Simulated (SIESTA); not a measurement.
A calculation with SIESTA 5.4.2 of TiCl3 (native input, structure typed inline):

The input TiCl3.fdf:

```
SystemName                      TiCl3
SystemLabel                     TiCl3
NumberOfSpecies                 2
NumberOfAtoms                   4
%block ChemicalSpeciesLabel
  1  22 Ti
  2  17 Cl
%endblock ChemicalSpeciesLabel

LatticeConstant                 4.9928486400 Ang
%block LatticeParameters
  1.0000000000 1.0000000000 1.0000000000 90.0000000000 90.0000000000 90.0000000000
%endblock LatticeParameters
AtomicCoordinatesFormat         Fractional
%block AtomicCoordinatesAndAtomicSpecies
     0.0000000000     0.0000000000     0.0000000000  1  Ti
     0.5000000000     0.0000000000     0.0000000000  2  Cl
     0.0000000000     0.0000000000     0.5000000000  2  Cl
     0.0000000000     0.5000000000     0.0000000000  2  Cl
%endblock AtomicCoordinatesAndAtomicSpecies

%block kgrid.MonkhorstPack
    5   0   0  0.0
    0   5   0  0.0
    0   0   5  0.0
%endblock kgrid.MonkhorstPack
XC.Functional                   GGA
XC.Authors                      PBE
PAO.BasisSize                   DZP
PAO.EnergyShift                 0.002 Ry
Mesh.Cutoff                     800 Ry
Spin                            polarized
%block DM.InitSpin
    1   0.690
    2   0.000
    3   0.000
    4   0.000
%endblock DM.InitSpin
DFTU.ProjectorGenerationMethod  2
%block DFTU.Proj
  Ti 1
  n=3 2
  5.30 0.00
  2.3 0.15
%endblock DFTU.Proj
DFTU.FirstIteration             true
OccupationFunction              FD
ElectronicTemperature           0.05 eV
MaxSCFIterations                200
SCF.MustConverge                false
SCF.Mixer.Method                Pulay
SCF.Mixer.Weight                0.1
SCF.Mixer.History               10
SCF.DM.Tolerance                5.0e-05
SCF.H.Tolerance                 1.0e-03 eV
WriteForces                     true
Charge.Mulliken                 end
Charge.Hirshfeld                end
Charge.Voronoi                  end
SaveRho                         true
SaveElectrostaticPotential      true
```

Potentials or basis: PseudoDojo 0.4 standard (PBE files), DZP (energy shift 0.002 Ry).

Launch:

```console
$ siesta < TiCl3.fdf > TiCl3.out 2>&1
```

The cell comes from a database or a generator and needn't be the stable form of this composition.

Q: Write the same calculation in another form: ASE script, structure from a POSCAR.

A: As run:

The input run.py:

```python
from ase.io import read
from ase.calculators.siesta import Siesta
from ase.units import Ry, GPa

atoms = read("POSCAR")

fdf = {
    'SCFMustConverge': False,
    'DM.InitSpin': ['  1   0.690', '  2   0.000', '  3   0.000', '  4   0.000'],
    'DFTU.ProjectorGenerationMethod': '2',
    'DFTU.Proj': ['Ti.1 1', 'n=3 2', '5.30 0.00', '2.3 0.15'],
    'DFTU.FirstIteration': 'true',
    'OccupationFunction': 'FD',
    'ElectronicTemperature': '0.05 eV',
    'MaxSCFIterations': '200',
    'SCF.Mixer.Method': 'Pulay',
    'SCF.Mixer.Weight': '0.1',
    'SCF.Mixer.History': '10',
    'SCF.DM.Tolerance': '5.0e-05',
    'SCF.H.Tolerance': '1.0e-03 eV',
    'WriteForces': 'true',
    'Charge.Mulliken': 'end',
}
calc = Siesta(
    label="TiCl3",
    command="siesta < PREFIX.fdf > PREFIX.out",
    pseudo_path="pseudos",
    pseudo_qualifier="",
    xc=('GGA', 'PBE'),
    basis_set="DZP",
    mesh_cutoff=800 * Ry,
    energy_shift=0.002 * Ry,
    kpts=[5, 5, 5],
    spin="collinear",
    fdf_arguments=fdf,
)
atoms.calc = calc

print(f"energy = {atoms.get_potential_energy():.6f} eV")
free = atoms.get_potential_energy(force_consistent=True)
print(f"free energy = {free:.6f} eV")
print("forces (eV/A):")
print(atoms.get_forces(apply_constraint=False).round(6))
print("stress (GPa, Voigt order, tension positive):", (atoms.get_stress() / GPa).round(4))
```

Contents of POSCAR:

```
TiCl3
1.0
    4.9928486400      0.0000000000      0.0000000000
    0.0000000000      4.9928486400      0.0000000000
    0.0000000000      0.0000000000      4.9928486400
Ti Cl
1 3
Direct
    0.0000000000      0.0000000000      0.0000000000
    0.5000000000      0.0000000000      0.0000000000
    0.0000000000      0.0000000000      0.5000000000
    0.0000000000      0.5000000000      0.0000000000
```

Potentials or basis: PseudoDojo 0.4 standard (PBE files), DZP (energy shift 0.002 Ry).

Command:

```bash
$ python run.py
```

Both were run:

|  | native input, structure typed inline | ASE script, structure from a POSCAR |
| --- | --- | --- |
| Pressure | -2.1 GPa | -2.1 GPa |
| Band gap on the k mesh | none (metal or under the smearing width) | none (metal or under the smearing width) |
| Net moment | 1.00 μB per cell | 1.00 μB per cell |
| Site moments | Ti +1.30; Cl -0.10 μB | Ti +1.30; Cl -0.10 μB |

Keys that steer only the numerical path or the files written may differ.

Caveat: semicore shells carry a single zeta, which can move pressures by several GPa and volumes by a few percent; the basis of atomic orbitals isn't converged, which shifts pressures, moduli and gaps.

Run times: two timed runs behind this (PBE+U single point; inputs of 4 atoms) needed 2.7 min of wall time each, on one thread of Arm Neoverse V2. The hosts were shared, so the times are rough.
